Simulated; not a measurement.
# Deformation potentials of GeSb2Te4 (R3m) by GW

Aim: how the gap of GeSb2Te4 (R3m) follows strain, by a semilocal functional, a hybrid and G0W0.

Method: a semilocal functional, HSE06 and G0W0, plane waves, PAW.

## Step 1: Starting point

Symmetry: R3m, No. 160, trigonal system. Conventional cell: a = 4.309 Å, b = 4.309 Å, c = 41.691 Å, α = 90.00°, β = 90.00°, γ = 120.00°. Nearest to Ge lie 6 Te at 2.86 to 3.32 Å. Nearest to Sb lie 6 Te at 3.02 to 3.21 Å. Nearest to Sb lie 6 Te at 3.03 to 3.16 Å. Te has 3 Ge at 2.86 Å nearest. Te has 3 Sb at 3.02 Å nearest. Nearest to Te lie 6 Sb at 3.16 to 3.21 Å. Farther neighbours and most contacts between anions are not listed.

The start is the Materials Project's (PBE, PBE+U or r2SCAN) relaxed structure. Spin-orbit coupling is left out unless a step names it.

## Step 2: Unstrained: relaxing the ions

A relaxation at this level of theory: leftover forces would pass straight into the levels.

This step: DFT, PBE, plane waves, PAW; PAW set soft_1.

Contents of input.yaml:

```yaml
crystal:
  lattice:
    - [2.1547300807, 1.2440339921, 13.8970814052]
    - [-2.1547300807, 1.2440339921, 13.8970814052]
    - [0.0, -2.4880679842, 13.8970814052]
  atoms:
    - { symbol: Ge, position: [0.570457, 0.570457, 0.570457] }
    - { symbol: Sb, position: [0.426528, 0.426528, 0.426528] }
    - { symbol: Sb, position: [0.997988, 0.997988, 0.997988] }
    - { symbol: Te, position: [0.86977, 0.86977, 0.86977] }
    - { symbol: Te, position: [0.134165, 0.134165, 0.134165] }
    - { symbol: Te, position: [0.71137, 0.71137, 0.71137] }
    - { symbol: Te, position: [0.289721, 0.289721, 0.289721] }
kpoints:
  mp_grid: { grid: [6, 6, 6] }
hamiltonian:
  xc: pbe
  pseudopotentials: { kind: paw, paw: { folder: soft_1 } }
scf:
  occupations: { method: fermi_dirac, width: 0.02 }
relax:
  f_tol: 0.01
output:
  write_density: true
  write_potential: true
  elf: true
  volumetric_format: npy
```

Run with:

```bash
$ dft run input.yaml --threads 3 --pin off --max-ram 92160MiB --backend cuda --events-out ev --progress --plain --runs-dir out --devices 1 --max-vram 13GiB
```

Numbers of over 12 decimals in the logs are rounded to 6 here.

The program printed:

```text
basis.fft_grid_basis auto: the FFT boxes are laid along the combinations [[1, -1, 0], [0, 1, 0], [0, -1, 1]] of the cell's own vectors, 4.309, 14.118 and 4.309 Å long. The dense box has 30×96×30 points. Along the cell's own vectors, as sized, it would have 96×96×96, 10.24 times as many. Of the 6 symmetry operations that the crystal satisfies within crystal.symmetry.tolerance (time reversal apart; of a slab, those tha [...]
GPUs: using 1 of 1 available (devices: 1).
Engine: dft, x86_64-unknown-linux-gnu
Pseudopotentials: kind: paw
Pseudopotential: Ge, paw, valence charge 14, recommended cutoff 420 eV (normal), soft_1/Ge.paw
Pseudopotential: Sb, paw, valence charge 15, recommended cutoff 420 eV (normal), soft_1/Sb.paw
Pseudopotential: Te, paw, valence charge 16, recommended cutoff 420 eV (normal), soft_1/Te.paw
Functional definition: PBE
  parameter kappa = 0.804
  parameter beta = 0.066725
  exchange = pbe_x(kappa = kappa, mu = beta*pi^2/3)
  correlation = pbe_c(beta = beta)
device memory: the entry about to start is reckoned to put 4.5 GiB on a device that reports 17.5 GiB free (of which the cap on the GPU budget leaves the run 13.0 GiB)
GPU FFT provider: cuFFT
GPU libraries: cuBLAS 13.8.2, cuFFT 12.4.0, cuSOLVER 12.3.4
Crystal: 7 atoms, lattice volume = 223.512 Å³
Basis set: ecut = 420 eV, 4337 PW (Γ), FFT grids on a1−a2, a2, −a2+a3, exchange–correlation on 60×192×60 points (8 copies of the dense FFT grid, shifted against one another)
Bands: 65, of which v1, the nominal top of the filled ones, is band 54 counted from 1 (53 counted from 0)
Symmetry: 6 space group operations
Space group: R3m (ITA 160), of the structure as read, at distance tolerance 6.1e-5 Å
k-points: 32 of 216 (time reversal used)
Non-local potential: Ge, projectors of the file, l = 0: 2, l = 1: 2, l = 2: 3, l = 3: 1
Non-local potential: Sb, projectors of the file, l = 0: 2, l = 1: 2, l = 2: 2, l = 3: 1
Non-local potential: Te, projectors of the file, l = 0: 2, l = 1: 2, l = 2: 2, l = 3: 1
PAW form: soft (Blöchl's): semilocal exchange-correlation on the pseudo side does not see the compensation charge
PAW one-centre angular grid: Ge, 590 points (default); XC on 64 Gauss nodes
PAW one-centre angular grid: Sb, 590 points (default); XC on 64 Gauss nodes
PAW one-centre angular grid: Te, 590 points (default); XC on 64 Gauss nodes
Initial density: superposition of atomic densities (chi_scale 0.1, normalization cell, long waves kept (reshape's long-wave potential 0.10 eV rms))
Initial wavefunctions: pseudopotential atomic-orbital guess
GPU buffer pool allocated for 86400 grid points (all kernels)
GPU transforms: local potential and band sums: pruned to the plane-wave sphere, on 30×96×30
Functional: x = pbe(κ = 0.804, μ = 0.219515), c = pbe(β = 0.066725)
[...]
relax step   2: F+E_penalty+E_count = -45185.11460631 eV  Δ(F+E_penalty+E_count) = -6.555e-4 eV  max|allowed force component| = 9.360e-2 eV/Å  Δτ_max = 0.0350 Å  (7 SCF iters, dr2 threshold 5.40e-7 eV, accepted)
[...]
relax step   4: F+E_penalty+E_count = -45185.11634418 eV  Δ(F+E_penalty+E_count) = -6.334e-5 eV  max|allowed force component| = 8.839e-3 eV/Å  Δτ_max = 0.0035 Å  (5 SCF iters, accepted)
device memory: the entry about to start is reckoned to put 5.4 GiB (of the 5.5 GiB reckoned in all, the device holds 0.2 GiB already) on a device that reports 21.7 GiB free (of which the cap on the GPU budget leaves the run 12.9 GiB)
NSCF: frozen V_eff on 32 k-points
[...]
SCF converged after 5 iterations
Free energy (F): -45185.116344 eV
Harris-Foulkes:  -45185.116344 eV  (|F-HF|=5.32e-8)
Internal energy: -45185.116341 eV  (E = F + TS)
E sigma→0 (E₀):  -45185.116343 eV
Entropy (-TS):   -0.000003 eV (-0.000 meV/atom)
Fermi energy:    8.989986 eV
--- Per-component energies (eV) ---
  E_band       = -1567.868961
  E_kinetic    = 1099.203339
  E_local      = -12164.597025  (includes V_loc(G=0)·N_el)
  E_nonlocal   = 1250.676009
  E_hartree    = 5732.452692
  E_xc         = -759.050364
  E_vxc        = -653.220305  (∫ρ·V_xc dr)
  E_paw        = -29771.372313  (= ΣΔE_a)
  E_vpaw       = -2564.841643  (= ΣTr[D̂ρ^β])
  E_aug_tail   = 0.000647  (compensation charges beyond the density's cutoff)
  E_ewald      = -10572.429325
  E_smearing   = -0.000003  (= −TS)
  E_closure    = 0.000000  (closes the sum)
  Σ components = -45185.116344   (vs F -45185.116344, Δ=0.00e0)
--- Forces (eV/Å), atoms counted from 1 ---
  atom   1  Ge     0.00000000     0.00000000     0.00883565
  atom   2  Sb     0.00000000     0.00000000     0.00017073
  atom   3  Sb    -0.00000000     0.00000000     0.00044923
  atom   4  Te     0.00000000    -0.00000000    -0.00094953
  atom   5  Te     0.00000000     0.00000000    -0.00025770
  atom   6  Te     0.00000000    -0.00000000    -0.00025198
  atom   7  Te     0.00000000    -0.00000000    -0.00801676
  max |Σ_I F_I| component: 2.04e-5 eV/Å
--- Band table (eV; the first three rows and the last of 32) ---
  k-point 0: bands = [... 50 lower, 7.5248, 7.5248, 7.8407, 8.7167, 9.2876, 9.3081, 9.3081, 10.1094, ... 7 higher]
  k-point 1: bands = [... 50 lower, 7.4230, 7.6630, 8.2432, 8.6342, 9.4782, 9.5475, 9.8412, 10.6009, ... 7 higher]
  k-point 2: bands = [... 50 lower, 6.7725, 7.3919, 7.5988, 7.9110, 9.7989, 9.9583, 10.5183, 10.7285, ... 7 higher]
  k-point 31: bands = [... 50 lower, 7.6216, 7.6216, 7.6473, 8.7716, 9.2023, 9.2023, 9.2510, 10.2423, ... 7 higher]
--- Relaxed structure (4 steps of the walk, 4 accepted, 0 SCFs on fresh bases) ---
  F+E_penalty+E_count = -45185.11634418 eV   max|allowed force component| = 8.839e-3 eV/Å
  atoms:
    - { symbol: Ge, position: [0.570658, 0.570658, 0.570658] }
    - { symbol: Sb, position: [0.426730, 0.426730, 0.426730] }
    - { symbol: Sb, position: [0.997463, 0.997463, 0.997463] }
    - { symbol: Te, position: [0.870399, 0.870399, 0.870399] }
    - { symbol: Te, position: [0.134247, 0.134247, 0.134247] }
    - { symbol: Te, position: [0.711264, 0.711264, 0.711264] }
    - { symbol: Te, position: [0.289239, 0.289239, 0.289239] }
```

It took 17 s on 1 × NVIDIA H100 80GB HBM3 (shared by 6 runs) with 3 threads of AMD EPYC 7R13 (Zen 3), shared host; peak memory 1.2 GiB; 32 s of CPU time.

The steps of the relaxation:

```
step  energy less that of the first step (eV)  largest force component (eV/Å)
   1                                   0.0000                          0.0929
   2                                  -0.0007                          0.0936
   3                                  -0.0023                          0.0170
   4                                  -0.0024                          0.0088
```

The run keeps the 6 symmetry operations that it works with, so distortions that break them were not tested.

The atoms that moved most (Å):

| atom | dx | dy | dz | length |
| --- | --- | --- | --- | --- |
| Te4 | 0.000 | 0.000 | 0.026 | 0.026 |
| Sb3 | 0.000 | 0.000 | -0.022 | 0.022 |
| Te7 | 0.000 | 0.000 | -0.020 | 0.020 |
| Sb2 | 0.000 | 0.000 | 0.008 | 0.008 |
| Ge1 | 0.000 | 0.000 | 0.008 | 0.008 |

The relaxed structure:

```cif
data_structure
_symmetry_space_group_name_H-M 'P 1'
_symmetry_Int_Tables_number 1
_cell_length_a 14.1181
_cell_length_b 14.1181
_cell_length_c 14.1181
_cell_angle_alpha 17.558
_cell_angle_beta 17.558
_cell_angle_gamma 17.558
_cell_volume 223.51
loop_
_atom_site_label
_atom_site_type_symbol
_atom_site_fract_x
_atom_site_fract_y
_atom_site_fract_z
_atom_site_occupancy
Ge1 Ge 0.57066 0.57066 0.57066 1
Sb2 Sb 0.42673 0.42673 0.42673 1
Sb3 Sb 0.99746 0.99746 0.99746 1
Te4 Te 0.87040 0.87040 0.87040 1
Te5 Te 0.13425 0.13425 0.13425 1
Te6 Te 0.71126 0.71126 0.71126 1
Te7 Te 0.28924 0.28924 0.28924 1
```

## Step 3: Unstrained: PBE

Contents of input.yaml:

```yaml
crystal:
  lattice:
    - [2.1547300807, 1.2440339921, 13.8970814052]
    - [-2.1547300807, 1.2440339921, 13.8970814052]
    - [0.0, -2.4880679842, 13.8970814052]
  atoms:
    - { symbol: Ge, position: [0.5706578119, 0.5706578119, 0.5706578119] }
    - { symbol: Sb, position: [0.4267295245, 0.4267295245, 0.4267295245] }
    - { symbol: Sb, position: [0.9974625179, 0.9974625179, 0.9974625179] }
    - { symbol: Te, position: [0.8703990203, 0.8703990203, 0.8703990203] }
    - { symbol: Te, position: [0.134247346, 0.134247346, 0.134247346] }
    - { symbol: Te, position: [0.7112635211, 0.7112635211, 0.7112635211] }
    - { symbol: Te, position: [0.2892392584, 0.2892392584, 0.2892392584] }
kpoints:
  mp_grid: { grid: [6, 6, 6] }
  band_path:
    path:
      - [0.0, 0.0, 0.0]
      - [0.5, 0.5, 0.5]
      - [0.82799106, 0.17200894, 0.5]
      - [0.5, -0.17200894, 0.17200894]
      - [0.5, 0.0, 0.0]
      - [0.33600447, -0.33600447, 0.0]
      - [0.66399553, 0.0, 0.33600447]
      - [0.5, 0.0, 0.5]
      - [0.1, 0.0, 0.0]
      - [0.532799106, 0.467200894, 0.5]
      - [0.033600447, -0.033600447, 0.0]
    npoints: 1
hamiltonian:
  xc: pbe
  pseudopotentials: { kind: paw, paw: { folder: soft_1 } }
scf:
  occupations: { method: fermi_dirac, width: 0.02 }
  n_extra_bands: 6
output:
  eigenvalues: true
  forces: true
  stress: true
  write_density: true
  write_potential: true
  elf: true
  volumetric_format: npy
```

The program printed:

```text
[...]
GPUs: using 1 of 1 available (devices: 1).
[...]
GPU FFT provider: cuFFT
GPU libraries: cuBLAS 13.8.2, cuFFT 12.4.0, cuSOLVER 12.3.4
Crystal: 7 atoms, lattice volume = 223.512 Å³
Basis set: ecut = 420 eV, 4337 PW (Γ), FFT grids on a1−a2, a2, −a2+a3, exchange–correlation on 60×192×60 points (8 copies of the dense FFT grid, shifted against one another)
Bands: 60, of which v1, the nominal top of the filled ones, is band 54 counted from 1 (53 counted from 0)
Symmetry: 6 space group operations
[...]
k-points: 32 of 216 (time reversal used)
[...]
GPU buffer pool allocated for 86400 grid points (all kernels)
[...]
SCF iter   1: F=—  HF=-45185.303910 eV  |F-HF|=—  |Δ(HF+E_count)|=         —  Δρ=1.51e-2  dr2=1.86e0  ethr=3.10e-3  ⟨swp⟩=6.6  Hψ=7478  notcnv=0
[...]
SCF iter  10: F=-45185.116344 eV  HF=-45185.116344 eV  |F-HF|=4.49e-8  |Δ(HF+E_count)|=   2.41e-7  Δρ=3.15e-6  dr2=2.97e-8  ethr=9.26e-11  ⟨swp⟩=15.9  Hψ=18272  notcnv=0
SCF 1 converged in 10 iterations: F = -45185.116344 eV  dr2 = 2.97e-8
[...]
NSCF: frozen V_eff on 11 k-points
SCF converged after 10 iterations
Free energy (F): -45185.116344 eV
[...]
Internal energy: -45185.116341 eV  (E = F + TS)
E sigma→0 (E₀):  -45185.116343 eV
Entropy (-TS):   -0.000003 eV (-0.000 meV/atom)
Fermi energy:    8.989964 eV
[...]
--- Forces (eV/Å), atoms counted from 1 ---
  atom   1  Ge     0.00000000     0.00000000     0.00883046
  atom   2  Sb     0.00000000     0.00000000     0.00023828
  atom   3  Sb     0.00000000     0.00000000     0.00050354
  atom   4  Te     0.00000000    -0.00000000    -0.00088679
  atom   5  Te     0.00000000     0.00000000    -0.00032289
  atom   6  Te     0.00000000    -0.00000000    -0.00032366
  atom   7  Te     0.00000000    -0.00000000    -0.00803545
  max |Σ_I F_I| component: 3.49e-6 eV/Å
--- Stress (GPa, compression-positive) ---
        0.028554       0.000000      -0.000000
        0.000000       0.028554      -0.000000
       -0.000000      -0.000000       0.350173
  P = ⅓ Tr σ = 0.1358 GPa (1.358 kbar)
--- Band table (eV; the first three rows and the last of 32) ---
  k-point 0: bands = [... 50 lower, 7.5247, 7.5247, 7.8407, 8.7167, 9.2876, 9.3081, 9.3081, 10.1094, ... 2 higher]
  k-point 1: bands = [... 50 lower, 7.4230, 7.6630, 8.2432, 8.6342, 9.4782, 9.5475, 9.8411, 10.6009, ... 2 higher]
  k-point 2: bands = [... 50 lower, 6.7724, 7.3918, 7.5988, 7.9110, 9.7988, 9.9583, 10.5183, 10.7285, ... 2 higher]
  k-point 31: bands = [... 50 lower, 7.6216, 7.6216, 7.6473, 8.7715, 9.2023, 9.2023, 9.2510, 10.2423, ... 2 higher]
```

Wall time 9 s (1 × NVIDIA H100 80GB HBM3 (shared by 6 runs) with 3 threads); peak memory 1.1 GiB.

Reading the cycles: dr2 is the Hartree energy of the density residual (eV), the measure of convergence; HF is the Harris–Foulkes estimate of the energy, which meets the free energy F at convergence.

Numbers from this step:

| Quantity | Value |
| --- | --- |
| pressure | 0.1358 GPa |
| gap | 0.2888 eV |
| valence top at | k = (0.034, -0.034, 0.000) |
| conduction bottom at | k = (0.533, 0.467, 0.500) |
| least direct gap | 0.3137 eV |

The gap is indirect, with the least direct gap 0.02 eV higher.

## Step 4: Unstrained: G0W0

Now the one-shot GW correction: screening in the RPA, then the self-energy of the levels asked for. This step takes PAW set soft_1 files.

This step: G0W0 on PBE, plane waves, PAW; PAW set soft_1.

input.yaml, the sections that differ from step 3:

```yaml
kpoints:
  mp_grid: { grid: [4, 4, 4] }
scf:
  occupations: { method: fixed }
gw:
  n_empty_bands: 840
  ecut_chi: 140
  qp_bands: [v2, c2]
  qp_kpoints: band_edges
  screening: { model: contour_deformation }
# crystal, hamiltonian: as in step 3
# output: removed
```

The program printed:

```text
GPUs: using 1 of 1 available (devices: 1).
[...]
GPU FFT provider: cuFFT
GPU libraries: cuBLAS 13.8.2, cuFFT 12.4.0, cuSOLVER 12.3.4
Crystal: 7 atoms, lattice volume = 223.512 Å³
Basis set: ecut = 420 eV, 4337 PW (Γ)
Bands: 65, of which v1, the nominal top of the filled ones, is band 54 counted from 1 (53 counted from 0)
Symmetry: 6 space group operations
[...]
k-points: 13 of 64 (time reversal used)
[...]
GPU buffer pool allocated for 884736 grid points (all kernels)
[...]
SCF iter   1: F=—  HF=-45185.356598 eV  |F-HF|=—  |Δ(HF+E_count)|=         —  Δρ=1.50e-2  dr2=1.88e0  ethr=3.10e-3  ⟨swp⟩=5.0  Hψ=2752  notcnv=0  defer=109
[...]
SCF iter  10: F=-45185.164090 eV  HF=-45185.164090 eV  |F-HF|=9.99e-8  |Δ(HF+E_count)|=   8.30e-7  Δρ=5.15e-6  dr2=6.94e-8  ethr=9.26e-11  ⟨swp⟩=14.5  Hψ=4154  notcnv=0
SCF 1 converged in 10 iterations: F = -45185.164090 eV  dr2 = 6.94e-8
[...]
WARN: eigensolver did not converge (k=0): 1 band(s) unlocked after 6 eigensolves, warm-restarted (20 sweeps on the last) at ethr=2.84e-11 eV (storage-precision floor; scheduled 1.00e-12 eV) (lowest unlocked band 897, counted from 0; max residual 1.17e-4 eV among the unlocked bands, 1.17e-4 eV over every band; other slots of this pass that fall short are told together in one closing line; warning suppressed until the next SCF loop or pass starts)
G₀W₀ screening: q 1/13
[... further progress lines ...]
[...]
SCF converged after 10 iterations
Free energy (F): -45185.164090 eV
[...]
Internal energy: -45185.164090 eV  (E = F + TS)
E sigma→0 (E₀):  -45185.164090 eV
Fermi energy:    8.777030 eV
[...]
--- Band table (eV; the first three rows and the last of 13) ---
  k-point 0: bands = [... 50 lower, 7.5229, 7.5229, 7.8466, 8.7165, 9.2889, 9.3034, 9.3034, 10.1085, ... 7 higher]
  k-point 1: bands = [... 50 lower, 7.1402, 7.5287, 8.0060, 8.2451, 9.7361, 9.8028, 10.1647, 10.7064, ... 7 higher]
  k-point 2: bands = [... 50 lower, 7.0925, 7.2553, 7.4810, 7.7841, 9.5447, 9.7475, 10.0056, 10.6762, ... 7 higher]
  k-point 12: bands = [... 50 lower, 7.6224, 7.6224, 7.6499, 8.7770, 9.1979, 9.1979, 9.2469, 10.2419, ... 7 higher]
--- G₀W₀: contour deformation, 8 samples at zero and on the imaginary axis and 1 off it, 64 q-points, 840 empty bands' worth ---
  eigenvalues of the whole cell's RPA ε∞ on this k-mesh (on a slab, of 1 + 4πα/V) = 40.8197, 40.8197, 41.6280; static W/v taken at q = 0 is 0.027198
  band pass: the eigensolver left bands unlocked in 1 slot; of largest residual, k=0: 1 band unlocked, the lowest band 898 (counted from 1), max residual 1.17e-4 eV over all its bands; `*` marks the rows of those k-points, and any row can be off: every row's sums read bands of every k-point
  bands read: the sum over 894 bands ends inside a degenerate multiplet in 1 slot, whose members it reads at an even weight; the widest, k=7: bands 894 to 895 (counted from 1) at 1/2 each
  gw.qp_kpoints: band_edges: 11 of 13 stored k-points solved, in 1 pass; an edge of the gap read off the rows below is read off those points alone
    valence top: of the k-points left out ik 4 came nearest to being solved in a further pass, in band 54 (counted from 1, as in the quasiparticle table): it holds the edge there only if its correction is more favourable than any solved in that band by at least 0.709 eV; those differ by 0.135 eV
    conduction bottom: of the k-points left out ik 4 came nearest to being solved in a further pass, in band 55 (counted from 1, as in the quasiparticle table): it holds the edge there only if its correction is more favourable than any solved in that band by at least 0.736 eV; those differ by 0.057 eV
    ik  band        ε_KS         Σx   Σc(E_QP)       V_xc       Z   E_QP_lin       E_QP  E_QP is
     0    53      7.8466   -14.2680     0.0058   -14.0161  0.7447     7.5989     7.6007  root *
     0    54      8.7165   -13.0946    -0.6083   -13.4486  0.7414     8.4596     8.4623  root *
     0    55      9.2889   -11.3140    -2.5510   -13.6604  0.7357     9.0852     9.0843  root *
     0    56      9.3034   -10.1343    -3.0662   -13.0377  0.7335     9.1415     9.1406  root *
     1    53      8.0060   -14.1774     0.3314   -13.5235  0.7267     7.6781     7.6835  root
     1    54      8.2451   -13.7406     0.2185   -13.2136  0.7230     7.9317     7.9367  root
     1    55      9.7361   -10.6873    -3.1472   -13.6819  0.7269     9.5840     9.5835  root
     1    56      9.8028   -10.4113    -3.2024   -13.4650  0.7284     9.6551     9.6542  root
     2    53      7.4810   -14.2301     0.8176   -13.0723  0.7135     7.1370     7.1409  root
     2    54      7.7841   -14.0898     0.2713   -13.4880  0.7300     7.4478     7.4536  root
     2    55      9.5447    -9.3517    -3.0202   -12.2022  0.7530     9.3752     9.3750  root
     2    56      9.7475    -9.8679    -3.3004   -13.0024  0.7229     9.5839     9.5815  root
[...]
12    53      7.6499   -14.6909     0.3835   -14.0226  0.7296     7.3606     7.3650  root
    12    54      8.7770   -12.6586    -0.8856   -13.3276  0.7450     8.5591     8.5604  root
    12    55      9.1979    -9.9809    -3.0164   -12.8350  0.7382     9.0365     9.0357  root
    12    56      9.1979    -9.9809    -3.0164   -12.8350  0.7382     9.0365     9.0357  root
```

Run time: 4.2 min. Hardware: 1 × NVIDIA H100 80GB HBM3 (shared by 6 runs) with 3 threads; peak memory 3.7 GiB; 7.1 min of CPU time.

Numbers from this step:

- bands summed: 894
- RPA ε∞ on this mesh (eigenvalues): 40.82, 40.82, 41.63
- plane waves in the screening matrix: 801
- q-points in the mesh: 64
- G0W0 gap on the mesh: 0.4503 eV
- k of the valence top: -0.5, -0.5, -0.5
- k of the conduction bottom: 0, -0.5, -0.5
- starting gap on the mesh: 0.3862 eV
- Z at the valence top: 0.7450
- Z at the conduction bottom: 0.7536
- least direct G0W0 gap on the computed points: 0.4753 eV

The gap on the mesh goes from 0.39 eV to 0.45 eV, a correction of +0.06 eV. Between the two edge states, bare exchange in place of the xc potential would open the gap by 2.04 eV, and correlation takes back 1.98 eV. The start differs from the 0.29 eV found before because this mesh misses an edge.

[end of part 1 of 4]

[Paths, hosts, dates, memory and timing lines, banners, echoed tables and standing remarks are left out of the program output.]

[Logs are printed without paths, hosts, clocks, repeated set-up lines and the standing remarks that a program may print on its own settings, such as how far it seeks lower states.]

[Runs of the session that timed out or met a known fault of the program may be left out.]

[Cells called generated may have been cut or substituted from an entry of the Crystallography Open Database or the Materials Project.]

[Hosts, paths, dates, database ids (printed as entryN), source tags and the programs' standing remarks are cut or masked in the printed files.]
